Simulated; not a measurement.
Theory: DFT PBE, scalar-relativistic, plane waves, PAW. Cutoff 420 eV, Γ-centred meshes of about 0.25 Å⁻¹ or finer for metals and 0.3 Å⁻¹ for insulators (2π included), Gaussian smearing. No spin polarisation.

Temperature and zero-point effects are left out.

Two forms of CdSnO2 were relaxed alike.

A.

```xyz
4
Lattice="3.5908 0.0000 0.0000 -1.7954 3.1098 0.0000 0.0000 0.0000 6.2629" Properties=species:S:1:pos:R:3 pbc="T T T"
Cd    0.0000    2.0732    1.9492
Sn    1.7954    1.0366    5.2710
O     0.0000    2.0732    4.2257
O     0.0000    0.0000    1.1817
```

B.

```xyz
8
Lattice="3.0516 -6.3386 0.0000 3.0516 6.3386 0.0000 0.0000 0.0000 3.2084" Properties=species:S:1:pos:R:3 pbc="T T T"
Cd    1.5258    3.1693    1.6042
Cd    1.5258   -3.1693    1.6042
Sn    0.0000    0.0000    0.0000
Sn    3.0516    0.0000    0.0000
O     3.0516    4.9610    1.6042
O     3.0516    2.2983    0.0000
O     3.0516   -4.9610    1.6042
O     3.0516   -2.2983    0.0000
```

Problem. Which is lower in energy, and by how much?

Solution. They are level within the accuracy (2 meV/atom apart, with B the lower in these runs). A has space group P3m1 (No. 156), 17.5 Å³/atom and a gap of 0.14 eV on its mesh; B has space group Cmmm (No. 65), 15.5 Å³/atom and no gap. Counting O atoms around Cd and Sn (those within 1.25 times the shortest such distance or 1.15 times the sum of covalent radii, 1.27 where that leaves under three; a slash parts the counts of unlike sites), A has Cd 4, Sn 3 and B has Cd 6, Sn 2/4. Both come from trial cells of a structure search, whose lowest cell (I4mm, 18.8 Å³/atom) lies 245 meV/atom below the lower of the two.

For metals, differences of a few meV/atom aren't resolved. No dispersion correction is applied, so the spacing and binding between layers, chains or molecules are poorly described (P3m1), and this can change margins and order among such cells. Kohn–Sham gaps at this level usually fall short of measured ones. The zero gap of Cmmm may come from the functional, which often closes small gaps. Small gaps are read on the mesh alone, and bands can cross between its points. Cells relaxed within their symmetry can be saddle points. Some types were kept out of the candidates beforehand, so the set may lack a known form.

Timing: 3 of the runs behind this (PBE cell relaxation; inputs of 4 to 8 atoms) took 88 s to 4.5 min of wall time each, on one thread of Intel Xeon Platinum 8259CL (Skylake/Cascade Lake). Launch command: `dft run input.yaml --threads 1 --pin off --max-ram 2560MiB --backend cpu --events-out ev --progress --plain --runs-dir out`. The hosts were shared, and the program was a development build.
